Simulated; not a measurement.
An input (plane waves, PAW) for Zr3Si (antiAuCu3 structure) that has something wrong with it:

```yaml
crystal:
  lattice:
    - [4.3082686465, 0.0, 0.0]
    - [0.0, 4.3082686465, 0.0]
    - [0.0, 0.0, 4.3082686465]
  atoms:
    - { symbol: Zr, position: [0.0, 0.5, 0.5] }
    - { symbol: Zr, position: [0.5, 0.5, 0.0] }
    - { symbol: Zr, position: [0.5, 0.0, 0.5] }
    - { symbol: Si, position: [0.0, 0.0, 0.0] }
basis:
  ecutwfc: 420
  ecutrho_ratio: 4
kpoints:
  mp_grid: { grid: [0, 8, 8] }
hamiltonian:
  xc: pbe
scf:
  occupations: { method: gaussian, width: 0.05 }
  max_iter: 75
output:
  forces: true
  stress: true
```

Launched as:
```sh
dft run input.yaml --threads 2 --pin off --max-ram 2662MiB --backend cpu --events-out ev --progress --plain --runs-dir out
```

Problem. What is wrong with it?

Solution. A k-mesh with a zero. Against the sound input: kpoints.mp_grid.grid: [8, 8, 8] → [0, 8, 8] (the cap on iterations is only a precaution).

What the program printed:

```
Error: invalid value for `kpoints.mp_grid.grid`: each dimension must be in 1..=255
```

The input was refused before any iteration. It ran for 0.05 s on 2 threads of Intel(R) Xeon(R) Platinum 8488C (Sapphire Rapids), on a shared host, peak memory 0.1 GiB. The run before the change (PBE, 420 eV, 8×8×8 mesh) gave:

```tsv
run	P (GPa)	gap on the mesh (eV)	cell moment (μB)	largest force component (eV/Å)
sound	0.0	metal	–	0.000
```

The cell came from substitution into a structure type; no database entry of this phase was matched, which doesn't show that none exists.
